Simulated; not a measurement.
**Sb, A15: geometry optimisation**

Computed with DFT, PBE, plane waves (420 eV) with PAW, scalar-relativistic.

k-point mesh 4×4×4, Fermi-Dirac smearing 0.1 eV, no spin polarisation. Cell and atoms relax.

Starting structure:

```xyz
8
Lattice="6.0135 0.0000 0.0000 0.0000 6.0135 0.0000 0.0000 0.0000 6.0135" Properties=species:S:1:pos:R:3 pbc="T T T"
Sb    0.0000    0.0000    0.0000
Sb    3.0068    3.0068    3.0068
Sb    1.5034    0.0000    3.0068
Sb    4.5101    0.0000    3.0068
Sb    3.0068    1.5034    0.0000
Sb    3.0068    4.5101    0.0000
Sb    0.0000    3.0068    1.5034
Sb    0.0000    3.0068    4.5101
```

Task: What cell does the relaxation end in?

Result: Pm-3n with a = 6.076 Å; 28.04 Å³ per atom against 27.18 at the start (3.1 %).

Task: How much energy does the relaxation gain?

Result: 4.7 meV per atom.

Cost: the PBE relaxation behind this (8 atoms in its input) took 36 s of wall time on 2 threads (processor not recorded). The program was a development build.
